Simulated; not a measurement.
## Course of a relaxation: SnO₂

The guess for SnO₂ was made by a generator: sheets of the MnO2 type stacked in turn (Cmmm, No. 65) (elements of the layers in order: SnO2 (MnO2 type), SnO2 (MnO2 type)). A sheet's type names the database crystal that the layer was cut from.

```
Sn O
1.0
     2.28793   -3.78000    0.00000
     2.28793    3.78000    0.00000
     0.00000    0.00000    4.57586
Sn O
1 2
Direct
  0.00000 0.00000 0.00000
  0.00000 0.00000 0.50000
  0.50000 0.50000 0.00000
```

These are results of DFT PBE+D3(BJ), scalar-relativistic, plane waves, PAW, not measurements. Cutoff 420 eV, Gaussian smearing, Γ-centred meshes. Cell and atoms relax first on a coarse mesh and then on a finer one. In between, the cell is made exact in the group found at 0.06 Å. In metals the finer mesh still leaves noise of several meV/atom or more. The steps can't lower the symmetry of their start. No spin polarisation.

Steps on the 4×4×4 mesh (3 atoms, 17 steps). The free energy counts from the last step; some steps are skipped; the plane-wave basis is renewed at times, which shifts energy and pressure.

```
step  ΔF (meV/atom)  V (Å³/atom)  P (GPa)
   1         1080.9        26.38   -14.64
   3          488.9        21.45   -11.55
   5          339.3        18.21    -1.28
   6          310.7        17.31    -1.65
   8          218.0        15.42    -2.97
  10           85.2        13.59    -0.88
  12            0.8        12.54     1.57
  13           54.6        12.98     3.65
  15            0.0        12.76    -0.43
  17            0.0        12.73    -0.06
```

The relaxed structure, after a last relaxation on the converged mesh:

```yaml
crystal:
  lattice:
    - [3.14980, 0.00000, 0.00000]
    - [0.00000, 3.14980, 0.00000]
    - [0.00000, 0.00000, 3.83868]
  atoms:
    - { symbol: Sn, position: [0.00000, 0.00000, 0.00000] }
    - { symbol: O, position: [0.00000, 0.00000, 0.50000] }
    - { symbol: O, position: [0.50000, 0.50000, 0.00000] }
```

The symmetry goes from Cmmm (No. 65) to P4/mmm (No. 123). The volume per atom shrinks by 51.9 %, from 26.4 to 12.7 Å³. The shortest distance goes from 2.29 Å (Sn–O) to 1.92 Å (Sn–O). The energy falls by about 1.1 eV/atom (the start's value is from the coarse mesh). Sn is surrounded by 2 O at 1.92 Å and 4 O at 2.23 Å; around O on its first site lie 2 Sn at 1.92 Å; O on its second site has 4 Sn at 2.23 Å.

```
Volume per atom                             : 12.69 Å³
Density                                     : 6.57 g/cm³
Formation energy                            : −1.16 eV/atom
Gap on the 14×14×12 mesh of the 3-atom cell : 0 eV (a metal)
```

Formation energies are uncorrected and refer to the elements' standard structures at the same level (O₂ as a molecule). The references include grey tin.

The last run used Gaussian smearing of 0.10 eV. The zero gap may come from the functional, which often closes small gaps. Symmetry constrained the relaxation, so the result can be a saddle point. In all, the 4 runs took 77 s on 1 thread of Arm Neoverse V1, on a shared host. Another cell of SnO2 relaxed alike, in Pmc2_1, lies 152 meV/atom lower, so this cell isn't the stable form at this level.
